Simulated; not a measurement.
# Relaxing Re

Method: DFT r2SCAN, scalar-relativistic, plane waves, PAW. Cutoff 500 eV, Γ-centred k mesh, Gaussian smearing, no spin polarisation in the final step.

Re was placed on the alpha-mercury structure type (R-3m, No. 166), at a guessed volume.

```yaml
crystal:
  lattice:
    - [1.47139, 0.84951, 1.90005]
    - [-1.47139, 0.84951, 1.90005]
    - [0.00000, -1.69901, 1.90005]
  atoms:
    - { symbol: Re, position: [0.00000, 0.00000, 0.00000] }
```

Cell and atoms relax at zero pressure; the relaxation can't lower the symmetry of the start. After a coarse first stage the cell is made exact in the group found at 0.06 Å.

Energies count from the standard state of Re at the same level.

Problem. Describe the relaxed structure.

Solution. It ends in Fm-3m (No. 225). The result has the fcc structure. Conventional cell: a = 3.893 Å. Re is coordinated by 12 Re at 2.75 Å.

```cif
data_structure
_symmetry_space_group_name_H-M 'Fm-3m'
_symmetry_Int_Tables_number 225
_cell_length_a 3.8933
_cell_length_b 3.8933
_cell_length_c 3.8933
_cell_angle_alpha 90.000
_cell_angle_beta 90.000
_cell_angle_gamma 90.000
_cell_volume 59.01
loop_
_atom_site_label
_atom_site_type_symbol
_atom_site_symmetry_multiplicity
_atom_site_Wyckoff_symbol
_atom_site_fract_x
_atom_site_fract_y
_atom_site_fract_z
_atom_site_occupancy
Re1 Re 4 a 0.00000 0.00000 0.00000 1
```

Problem. What are its volume, energy, density and gap?

Solution. The volume per atom is 14.75 Å³, the density is 20.96 g/cm³ and the energy over the standard structure is 0.06 eV/atom. The gap on the 24×24×24 mesh is 0 eV (a metal).

The final run used a 24×24×24 mesh on its 1-atom cell and 0.10 eV smearing. The k mesh leaves about 4 meV/atom of noise in metals. Spin–orbit coupling is left out. A structure relaxed within its symmetry needn't be a true minimum.

Run times: 4 timed runs behind this took 2.9 to 49 s of wall time each, on one thread (processor not recorded). For example: r2SCAN single point, 2.9 s; r2SCAN cell relaxation (2 runs), 24 to 49 s each. This isn't a like-for-like benchmark. The program was a development build.
